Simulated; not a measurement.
Runs of the program on GdS. The structure is cubic, space group Pm-3m (No. 221). The conventional cell has a = 3.341 Å, b = 3.341 Å, c = 3.341 Å, α = 90.00°, β = 90.00°, γ = 90.00°. Gd (site symmetry m-3m) has 8 S at 2.89 Å as nearest neighbours. S (site symmetry m-3m) has 8 Gd at 2.89 Å as nearest neighbours. The cell comes from a database or a generator and needn't be the stable form of this composition.

```tsv
level	potentials or basis	spin	U	fixed moment (μB)	gap on the mesh (eV)	pressure (GPa)	moment (μB)
PBEsol+U	all-electron LAPW, scalar-relativistic	collinear, ferromagnetic start	Gd f U = 8 eV	-	none	(b)	7.73
PBEsol+U	all-electron LAPW, scalar-relativistic	collinear, program default start	Gd f U = 7 eV	-	none	6.1	7.73
LDA+U	all-electron LAPW, scalar-relativistic	collinear, random start	Gd f U = 2 eV	-	none	(a)	7.57
PBEsol+U	all-electron LAPW, scalar-relativistic	collinear, ferromagnetic start	Gd f U = 7 eV	4.0	-	7.4	-
LDA+U	all-electron LAPW, relativistic spinors	non-collinear, random start, SOC	Gd f U = 2 eV	-	none	1.8	7.51
```

Alike in all rows: task single point; cell as given; k mesh 6 × 6 × 6; cutoff (eV) 193; smearing gaussian 0.05 eV; basis error allowed 0.001 eV/atom.

Task: Fill in the values left out.

Result: (a) 1.9; (b) 6.3.

Caveats: the k mesh is thin for a metal, which can move the energy by tens of meV per atom; the magnetic state may not be the lowest; an open f shell can end in a state above the lowest; U is the effective U less J, on atomic orbitals that reach past the spheres; spin-orbit coupling is left out, which moves the levels of the heavy elements (some runs); a cell with one magnetic atom can't hold antiferromagnetic order, which such compounds often take (some runs); the total moment is fixed, so each spin has its own Fermi level (some runs).

A k mesh can miss the band edges, and rows without SOC leave out spin-orbit coupling on Gd.

A gap of «none» marks a metal or a gap under the smearing width.

Wall times with 2 atoms in the input: PBEsol+U single point (3 runs), 8.2 s to 5.1 min each; LDA+U single point, 22 s; LDA+U single point with spin-orbit coupling, 3.2 min. They ran on 2 threads of Arm Neoverse V2. Launch command: `dft run input.yaml --threads 2 --pin off --max-ram 6144MiB --backend cpu --events-out ev --progress --plain --runs-dir out`. Each time covers all that its run computed. The hosts were shared, so the times are rough. The program was a development build.
